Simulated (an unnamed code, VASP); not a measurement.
## H3Os in VASP and in the unnamed code

```
H Os
1.0
     3.13485    0.00000    0.00000
     0.00000    3.13485    0.00000
     0.00000    0.00000    3.13485
H Os
3 1
Direct
  0.00000 0.50000 0.50000
  0.50000 0.00000 0.50000
  0.50000 0.50000 0.00000
  0.00000 0.00000 0.00000
```

Alike in both runs: task relaxation of cell and atoms; functional PBE; k mesh 6 × 6 × 6; occupations gaussian, width 0.1 eV; no spin polarisation.

```csv
,VASP,unnamed code
version,VASP 6.6.1,unnamed code
potentials or method,"VASP PAW PBE potentials, release 64 (H, Os)","scalar-relativistic, plane waves, PAW"
plane-wave cutoff (eV),600,420
valence electrons in the cell,11,19
```

VASP gave:

| Quantity | Value |
| --- | --- |
| gap on the k mesh at the Fermi level, each at its own relaxed structure (eV) | none |
| relaxed volume (Å³/atom) | 5.84 |
| relaxed cell length with the largest relative difference (Å) | 2.859 |
| energy change over the relaxation (meV/atom) | -290 |

Problem. What did the unnamed code give for the same quantities?

Solution. gap on the k mesh at the Fermi level, each at its own relaxed structure (eV): none; relaxed volume (Å³/atom): 5.83; relaxed cell length with the largest relative difference (Å): 2.857; energy change over the relaxation (meV/atom): -291.

A gap of «none» marks a metal or a gap that the smearing closes. The two sets of potentials don't hold the same shells in valence.

Caveats: the volume moved by over 15 % (VASP). The runs have no spin-orbit coupling, so splittings on Os are missing.

How long it took:

|  | VASP | unnamed code |
| --- | --- | --- |
| wall time | not given | 4.3 s |
| run on | 1 core | 1 thread |
| processor | Intel Xeon Platinum 8488C (Sapphire Rapids) | Intel Xeon at 2.7 GHz |
| launch command | `mpirun -np 1 vasp_std > vasp.out` | `dft run input.yaml --threads 1 --pin off --max-ram 2560MiB --backend cpu --events-out ev --progress --plain --runs-dir out` |

Each time is that of a single run on a shared host, so it is rough. The unnamed code's time covers its whole relaxation, of 6 steps. The unnamed code was a development build. These times show the scale of the cost.
